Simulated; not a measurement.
B4Sb3As, ordered on the zincblende lattice (P-43m) with 8 atoms a cell at its r2SCAN geometry, run at 2 levels of theory. Values at 0 K without nuclear motion; spin polarisation is off, and the phase may be a hypothetical one.

The r2SCAN input:
```yaml
crystal:
  lattice:
    - [5.1363420754, 0.0, 0.0]
    - [0.0, 5.1363420754, 0.0]
    - [0.0, 0.0, 5.1363420754]
  atoms:
    - { symbol: As, position: [0.0, 0.0, 0.0] }
    - { symbol: B, position: [0.7604298363, 0.7604298363, 0.7604298363] }
    - { symbol: Sb, position: [0.5, 0.5, 0.0] }
    - { symbol: B, position: [0.2395701637, 0.2395701637, 0.7604298363] }
    - { symbol: Sb, position: [0.5, 0.0, 0.5] }
    - { symbol: B, position: [0.2395701637, 0.7604298363, 0.2395701637] }
    - { symbol: Sb, position: [0.0, 0.5, 0.5] }
    - { symbol: B, position: [0.7604298363, 0.2395701637, 0.2395701637] }
kpoints:
  mp_grid: { grid: [6, 6, 6] }
  band_path:
    path:
      - [0.0, 0.0, 0.0]
      - [0.0, 0.5, 0.0]
      - [0.5, 0.5, 0.0]
      - [0.5, 0.5, 0.5]
      - [0.0, 0.0, 0.161458]
    npoints: 1
hamiltonian:
  xc: r2scan
scf:
  occupations: { method: fixed }
  n_extra_bands: 6
output:
  forces: true
  stress: true
  eigenvalues: true
  write_density: true
  write_potential: true
  elf: true
  volumetric_format: npy
```

Main results, then, where recorded, the levels near the gap in eV from the Fermi energy (columns number the bands from 0), one row a point of the path (Γ, X, M, R, Γ–X (0.32)):
```
Crystal: 8 atoms, lattice volume = 135.507 Å³
Symmetry: 24 space group operations
Space group: P-43m (ITA 215)
```
```
Basis set: ecut = 500 eV, 3407 PW (Γ)
Bands: 42, of which v1, the nominal top of the filled ones, is band 36 counted from 1 (35 counted from 0)
k-points: 20 of 216 (time reversal used)
Free energy (F): -24986.167459 eV
Fermi energy:    10.643381 eV
--- Forces (eV/Å), atoms counted from 1 ---
  atom   1  As      0.00000      0.00000      0.00000
  atom   2  B       0.00064      0.00064      0.00064
  atom   3  Sb      0.00000      0.00000      0.00000
  atom   4  B     -0.00064    -0.00064      0.00064
  atom   5  Sb      0.00000      0.00000      0.00000
  atom   6  B     -0.00064      0.00064    -0.00064
  atom   7  Sb      0.00000      0.00000      0.00000
  atom   8  B       0.00064    -0.00064    -0.00064
--- Stress (GPa, compression-positive) ---
       -0.013890       0.000000       0.000000
        0.000000      -0.013890       0.000000
        0.000000       0.000000      -0.013890
  P = ⅓ Tr σ = -0.0139 GPa (-0.139 kbar)
```
```tsv
band_33	band_34	band_35	band_36	band_37	band_38
0.000	0.000	0.000	0.967	0.967	0.967
-2.898	-2.330	-2.330	1.373	1.524	3.683
-2.239	-1.792	-1.462	2.486	3.023	3.494
-1.559	-1.390	-1.390	1.146	2.387	2.387
-0.728	-0.550	-0.550	0.930	1.576	1.576
```

The r2SCAN gap is indirect, 0.93 eV (Γ to Γ–X (0.32 of the way from Γ)), below the direct gap of 0.97 eV at Γ.

Task: In the first input these blocks are replaced (the band path and keys that only write files left aside):
```yaml
kpoints:
  mp_grid: { grid: [4, 4, 4] }
hamiltonian:
  xc: pbe0
```
What comes out?

Result:
```
Basis set: ecut = 420 eV, 2601 PW (Γ)
Bands: 42, of which v1, the nominal top of the filled ones, is band 36 counted from 1 (35 counted from 0)
k-points: 10 of 64 (time reversal used)
hybrid outer 1: dexx = +2.901e-2 eV, tail = 1.59e-4 eV
hybrid outer 2: dexx = +5.098e-6 eV, tail = 5.99e-8 eV, Δε = 2.70e-3 eV, ΔF = 5.37e-4 eV/Å
Free energy (F): -24943.348281 eV
Fermi energy:    10.048068 eV
--- Forces (eV/Å), atoms counted from 1 ---
  atom   1  As      0.00000      0.00000      0.00000
  atom   2  B     -0.01209    -0.01209    -0.01209
  atom   3  Sb      0.00000      0.00000      0.00000
  atom   4  B       0.01209      0.01209    -0.01209
  atom   5  Sb      0.00000      0.00000      0.00000
  atom   6  B       0.01209    -0.01209      0.01209
  atom   7  Sb      0.00000      0.00000      0.00000
  atom   8  B     -0.01209      0.01209      0.01209
--- Stress (GPa, compression-positive) ---
       -1.525729       0.000000       0.000000
        0.000000      -1.525729       0.000000
        0.000000       0.000000      -1.525729
  P = ⅓ Tr σ = -1.5257 GPa (-15.257 kbar)
```
```tsv
band_33	band_34	band_35	band_36	band_37	band_38
0.000	0.000	0.000	2.017	2.017	2.017
-3.033	-2.443	-2.443	2.471	2.582	4.860
-2.341	-1.881	-1.540	3.649	4.237	4.650
-1.636	-1.465	-1.465	2.300	3.565	3.565
-0.735	-0.552	-0.552	1.979	2.653	2.653
```
With PBE0 the valence top lies at Γ and the conduction bottom at Γ–X (0.32 of the way from Γ), 1.98 eV higher; the smallest vertical gap, at Γ, is 2.02 eV. The mean pressure is -1.5 GPa (compression positive), so PBE0 would shrink the cell's volume. (The program warns that its thresholds are loose for a hybrid's stress.)

The hybrids run on coarser meshes, which limits their stresses and small splittings of levels.

Totals of different functionals can't be compared.

Spin-orbit coupling is left out, which matters wherever the heavy atoms make up the band edges.

Wall times with 8 atoms in the input: PBE band structure, 2.3 s; r2SCAN single point, 2.8 s; r2SCAN relaxation, 4.4 s; PBE relaxation, 4.7 s; PBE0 single point, 39 s. They ran on 4 threads of AMD EPYC 9R45 (Zen 5). Launch command: `dft run input.yaml --threads 4 --pin off --max-ram 6451MiB --backend cpu --events-out ev --progress --plain --runs-dir out`. This isn't a like-for-like benchmark. The hosts were shared, so the times are rough. The program was a development build.
